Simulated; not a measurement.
# Calculated with an electronic-structure code: KYSe2, settings compared

input.yaml:

```yaml
crystal:
  lattice:
    - [4.086369, 0.0, 0.0]
    - [-2.043185, 3.538902, 0.0]
    - [0.0, -2.359265, 7.412153]
  atoms:
    - { symbol: "Y", position: [0.5, 0.0, 0.5] }
    - { symbol: K, position: [0.0, 0.0, 0.0] }
    - { symbol: Se, position: [0.23444, 0.46888, 0.70332] }
    - { symbol: Se, position: [0.76556, 0.53112, 0.29668] }
kpoints:
  mp_grid: { grid: [5, 5, 5], shift: [0, 0, 0] }
magnetization:
  spin_polarized: true
scf:
  occupations: { method: fermi_dirac, width: 0.0257 }
hamiltonian:
  pseudopotentials: { kind: paw }
  xc: pbesol
basis:
  ecutwfc: 420
total_charge: -1.0
output:
  forces: true
  stress: true
  eigenvalues: true
  write_density: true
  write_potential: true
  elf: true
  volumetric_format: npy
```

The command:

```bash
dft run input.yaml --threads 1 --pin off --max-ram 2560MiB --backend cpu --events-out ev --progress --plain --runs-dir out
```

Origin of the cell: a known structure type with other elements, at an estimated volume, so it need not be a known compound.

Output of this run (shortened):

```
Warning: crystal.lattice misses the space group found at crystal.symmetry.tolerance 1.0e-5 in a digit that the deck types, which is why this is a warning: making the lattice exact moves one o […]
Pseudopotentials: kind: paw
Pseudopotential: Y, paw, valence charge 11, recommended cutoff 420 eV (normal), Y.paw
Pseudopotential: K, paw, valence charge 9, recommended cutoff 420 eV (normal), K.paw
Pseudopotential: Se, paw, valence charge 16, recommended cutoff 420 eV (normal), Se.paw
Functional definition: PBEsol
  exchange = pbesol_x
  correlation = pbesol_c
Crystal: 4 atoms, lattice volume = 107.189 Å³
Basis set: ecut = 420 eV, 2065 PW (Γ), exchange–correlation on 60×60×108 points (8 copies of the dense FFT grid, shifted against one another)
Bands: 32, of which v1, the nominal top of the filled ones, is band 27 counted from 1 (26 counted from 0)
Symmetry: 12 space group operations
Space group: R-3m (ITA 166), of the structure as read, at distance tolerance 4.8e-5 Å
k-points: 19 of 125
[… 9 lines left out …]
Initial density: superposition of atomic densities (chi_scale 0.1, normalization cell, long waves kept (reshape's long-wave potential 0.09 eV rms))
Functional: x = pbesol(κ = 0.804, μ = 0.123457), c = pbesol(β = 0.046)
SCF iter   1: F=—  HF=-16161.572113 eV  Δρ=3.84e-2  dr2=1.19e1  dr2_m=0.00e0  M=0.000 μB ∫|m|=0.000 μB
SCF iter   2: F=—  HF=-16159.483714 eV  Δρ=2.78e-2  dr2=6.33e0  dr2_m=0.00e0  M=0.000 μB ∫|m|=0.000 μB  defer=12
SCF iter   3: F=—  HF=-16156.799968 eV  Δρ=9.24e-3  dr2=5.09e-1  dr2_m=3.75e-2  M=1.002 μB ∫|m|=1.003 μB  defer=12
SCF iter   4: F=—  HF=-16157.065234 eV  Δρ=7.77e-3  dr2=4.91e-1  dr2_m=1.33e-2  M=0.400 μB ∫|m|=0.454 μB  defer=11
SCF iter   5: F=—  HF=-16156.989858 eV  Δρ=4.27e-3  dr2=1.99e-1  dr2_m=4.98e-3  M=0.257 μB ∫|m|=0.307 μB  defer=25
[… 2 lines left out …]
SCF iter   8: F=—  HF=-16156.955668 eV  Δρ=3.85e-4  dr2=2.88e-3  dr2_m=0.00e0  M=0.000 μB ∫|m|=0.000 μB  defer=12
SCF iter   9: F=—  HF=-16156.955178 eV  Δρ=1.22e-4  dr2=3.49e-4  dr2_m=0.00e0  M=0.000 μB ∫|m|=0.000 μB  defer=12
SCF iter  10: F=—  HF=-16156.955052 eV  Δρ=8.76e-5  dr2=6.04e-5  dr2_m=0.00e0  M=0.000 μB ∫|m|=0.000 μB  defer=12
SCF iter  11: F=—  HF=-16156.955031 eV  Δρ=7.52e-6  dr2=3.96e-7  dr2_m=0.00e0  M=0.000 μB ∫|m|=0.000 μB  defer=12
SCF iter  12: F=-16156.955031 eV  HF=-16156.955031 eV  Δρ=2.32e-6  dr2=4.10e-8  dr2_m=0.00e0  M=0.000 μB ∫|m|=0.000 μB
SCF 1 converged in 12 iterations: F = -16156.955031 eV  dr2 = 4.10e-8
SCF converged after 12 iterations
Magnetization: 0.0000 μB (26.5000 up, 26.5000 down)
Absolute magnetization: 0.0000 μB (∫|ρ↑−ρ↓|)
Spin contamination: 0.0000 ħ² per cell (⟨S²⟩ above its minimum at these occupations)
Per-site moments (μB) at R_I (Å): [(0.0, 1.154802), (0.0, 1.330395), (0.0, 1.154802), (0.0, 1.154802)]
Free energy (F): -16156.955031 eV
Harris-Foulkes:  -16156.955031 eV  (|F-HF|=1.99e-9)
Internal energy: -16156.949164 eV  (E = F + TS)
E sigma→0 (E₀):  -16156.952097 eV
Entropy (-TS):   -0.005867 eV (-1.467 meV/atom)
Fermi energy:    9.986979 eV
--- Per-component energies (eV) ---
  E_band       = -951.048334
  E_kinetic    = 816.910024
  E_local      = -6508.489776  (includes V_loc(G=0)·N_el)
  E_nonlocal   = -1121.615380
  E_hartree    = 3041.687148
  E_xc         = -525.282971
  E_vxc        = -575.711677  (∫ρ·V_xc dr)
  E_paw        = -7269.784938  (= ΣΔE_a)
  E_vpaw       = 354.484266  (= ΣTr[D̂ρ^β])
  E_aug_tail   = -0.001184  (compensation charges beyond the density's cutoff)
  E_ewald      = -4592.645646
  E_core_change = 2.273559  (= ΣΔE_core)
  E_smearing   = -0.005867  (= −TS)
[… 2 lines left out …]
--- Forces (eV/Å), atoms counted from 1 ---
  atom   1  Y     -0.000000    -0.000000     0.000000
  atom   2  K      0.000000    -0.000000     0.000000
  atom   3  Se    -0.000000     0.000000     1.017588
  atom   4  Se     0.000000    -0.000000    -1.017588
  max |Σ_I F_I| component: 0.00e0 eV/Å
--- Stress (GPa, compression-positive) ---
       -2.788448      -0.000000       0.000000
        0.000000      -2.788448      -0.000000
        0.000000      -0.000000      -3.052816
  P = ⅓ Tr σ = -2.8766 GPa (-28.766 kbar)
```

The same input was run again with these changes:

1. `scf.initial_density.chi_scale` default → 0.0; `magnetization` { spin_polarized: true } → { spin_polarized: true } (starts: small); `hamiltonian.hubbard` default → { sites: [{ species: "Y", l: d, u_eff: 6.0 }], double_counting: fll }; typed moments: Y1 0.2, K2 0.2, Se3 0.2, Se4 0.2
2. `basis.ecutwfc` 420 → "700 eV"; `scf.eigensolver.kind` default → davidson
3. `scf.mixing.preconditioner` default → kerker_dos
4. `scf.occupations` { method: fermi_dirac, width: 0.0257 } → { method: fixed }; `scf.max_iter` default → 60

```json
{"run": "base", "end": "converged", "SCF iterations": "12", "P (GPa)": "–", "max force component (eV/Å)": "1.018", "moment (μB)": "0.00", "ΔE(σ→0) (meV/atom)": "0"}
{"run": "1", "end": "converged", "SCF iterations": "130", "P (GPa)": "–", "max force component (eV/Å)": "1.901", "moment (μB)": "1.00", "ΔE(σ→0) (meV/atom)": "–"}
{"run": "2", "end": "converged", "SCF iterations": "12", "P (GPa)": "–", "max force component (eV/Å)": "1.017", "moment (μB)": "0.00", "ΔE(σ→0) (meV/atom)": "-0.40"}
{"run": "3", "end": "converged", "SCF iterations": "12", "P (GPa)": "–", "max force component (eV/Å)": "1.018", "moment (μB)": "0.00", "ΔE(σ→0) (meV/atom)": "0.00"}
{"run": "4", "end": "input refused", "SCF iterations": "0", "P (GPa)": "–", "max force component (eV/Å)": "–", "moment (μB)": "–", "ΔE(σ→0) (meV/atom)": "–"}
```

Energies are compared only where functional, datasets, charge and starting cell are the same.

Caveats of the base run: charged cell with a uniform background, whose pressure depends on convention; no moments, though an odd count or open d shells may carry them; spin is on but no moment was typed; the k mesh is coarse if the cell is a metal.

Run 1: one start, so the magnetic state may not be the lowest.

The base run ran for 5 s of wall time on 1 CPU thread(s) of a shared host, from the program's own first density.
